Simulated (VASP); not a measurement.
Write the native input for VASP 6.6.1 that does the following.

| Item | Value |
| --- | --- |
| Task | single point |
| Functional | PBE |
| Potentials or basis | VASP PAW PBE potentials, release 64 (Ca_sv, B) |
| Cutoff | 520 eV |
| k mesh | 6 × 4 × 2 |
| Occupations | gaussian, width 0.2 eV |
| Spin | no spin polarisation |
| Dipole correction | no |
| Further INCAR settings | ALGO = Fast; EDIFF = 1e-07; NBANDS = 47 |

The structure of Ca3B2 lies in POSCAR:

```
Ca3B2
1.0
    0.0000000000      3.6415606568      0.0000000000
   -1.1619955876      0.0000000000      6.9480186813
   10.6841560835      0.0000000000     -0.0084423062
Ca B
6 4
Direct
    0.0000000000      0.7159895256      0.4713419900
    0.0000000000      0.7159895256      0.9713419900
    0.0000000000      0.0000000000      0.2500000000
    1.0000000000      0.0000000000      0.7500000000
    0.0000000000      0.2840104744      0.0286580100
    0.0000000000      0.2840104744      0.5286580100
    0.0000000000      0.5879101388      0.2109260260
    1.0000000000      0.5879101388      0.7109260260
    0.0000000000      0.4120898612      0.2890739740
    0.0000000000      0.4120898612      0.7890739740
```

The cell was built by a generator and needn't be a form met in nature.

The cell isn't the ideal one: cell x2.

These files were run (other wordings do the same):

INCAR

```
SYSTEM = Ca3B2
ALGO     = Fast           ! electronic algorithm
EDIFF    = 1E-7           ! SCF threshold, eV
ENCUT    = 520            ! plane-wave cutoff, eV
GGA      = PE             ! functional
ISIF     = 2              ! what is computed and relaxed
ISMEAR   = 0              ! smearing method
LASPH    = .TRUE.         ! aspherical terms in the spheres
LCHARG   = .FALSE.        ! write CHGCAR
LREAL    = .FALSE.        ! projectors in reciprocal space
LWAVE    = .FALSE.        ! write WAVECAR
NBANDS   = 47             ! bands
NELM     = 100            ! most SCF steps
PREC     = Accurate       ! precision mode
SIGMA    = 0.2            ! smearing width, eV
```

KPOINTS

```
k-points
0
G
  6 4 2
  0 0 0
```

Potentials or basis: VASP PAW PBE potentials, release 64 (Ca_sv, B).

Command:

```sh
$ cat potpaw_PBE.64/Ca_sv/POTCAR potpaw_PBE.64/B/POTCAR > POTCAR
$ mpirun -np 1 vasp_std > vasp.out
```

It gave:

The pressure is 0.1 GPa and the largest force is 0.034 eV/Å. The band gap on the k mesh is none (metal or under the smearing width).

Run time: 14 min on 1 thread of Intel(R) Xeon(R) Platinum 8259CL CPU @ 2.50GHz (Skylake/Cascade Lake), with other jobs on the host, peak memory 0.47 GiB.
